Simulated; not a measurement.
Method: DFT PBE, scalar-relativistic, plane waves, PAW. Settings: cutoff 420 eV, Γ-centred meshes spaced at most about 0.3 Å⁻¹, and about 0.25 Å⁻¹ or finer for metals (2π included), Gaussian smearing. No spin polarisation in the final relaxations.

Temperature and zero-point effects are left out. All come from trial cells, and lower structures may exist.

**Question.** These unrelaxed guesses for Si3Ge2Pt are each relaxed within their symmetry. Order them by the energy at which they end, lowest first.
A.

```
Si Ge Pt
1.0
     5.29203    0.00000    0.00000
    -2.64602    4.58303    0.00000
     0.00000    0.00000    4.12305
Si Ge Pt
3 2 1
Cartesian
  2.6460 0.0000 2.0615
  -1.3230 2.2915 2.0615
  1.3230 2.2915 2.0615
  0.0000 3.0554 0.0000
  2.6460 1.5277 0.0000
  0.0000 0.0000 0.0000
```

B.

```
Si Ge Pt
1.0
     3.25653    0.00000    0.00000
    -1.62827    2.82024    0.00000
     0.00000    0.00000   18.73459
Si Ge Pt
6 4 2
Cartesian
  0.0000 1.8802 2.5254
  1.6283 0.9401 11.8927
  0.0000 1.8802 6.8419
  1.6283 0.9401 16.2092
  0.0000 0.0000 0.0000
  0.0000 0.0000 9.3673
  0.0000 1.8802 10.7244
  1.6283 0.9401 1.3571
  0.0000 1.8802 17.3775
  1.6283 0.9401 8.0102
  0.0000 0.0000 4.6836
  0.0000 0.0000 14.0509
```

C.

```
Si Ge Pt
1.0
     4.03973    0.00000    0.00000
     0.00000    4.03973    0.00000
     0.00000    0.00000    6.90153
Si Ge Pt
3 2 1
Direct
  0.00000 0.00000 0.00000
  0.50000 0.50000 0.73838
  0.50000 0.50000 0.26162
  0.00000 0.00000 0.50000
  0.50000 0.50000 0.50000
  0.50000 0.50000 0.00000
```

D.

```
Si Ge Pt
1.0
     2.32576   -3.50285    0.00000
     2.32576    3.50285    0.00000
     0.00000    0.00000    6.82259
Si Ge Pt
3 2 1
Direct
  0.80625 0.19375 0.00000
  0.19375 0.80625 0.00000
  0.00000 0.00000 0.00000
  0.83412 0.83412 0.50000
  0.16588 0.16588 0.50000
  0.50000 0.50000 0.00000
```

**Answer.** B (ends in P6_3/mmc, 0 meV/atom), D (ends in Cmmm, 0.35 eV/atom), A (ends in P6/mmm, 0.41 eV/atom), C (ends in P4/mmm, 0.46 eV/atom). Even the lowest end lies +0.08 eV/atom against the elements.

No dispersion correction is applied, so the spacing and binding between layers, chains or molecules are poorly described (P6/mmm), and this can change margins and order among such cells. Spin–orbit coupling, which can matter for Pt, is left out. With atoms moved at random, P6_3/mmc came back. Other cells relaxed within their symmetry can be saddle points. Some types were kept out of the candidates beforehand, so the set may lack a known form.

Time and hardware: 4 of the runs behind this (PBE cell relaxation; inputs of 6 to 12 atoms) took 37 s to 1.9 min of wall time each, on one thread of Intel Xeon 6975P-C (Granite Rapids). Launch command: `dft run input.yaml --threads 1 --pin off --max-ram 2560MiB --backend cpu --events-out ev --progress --plain --runs-dir out`. The hosts were shared with other jobs. The program was a development build.
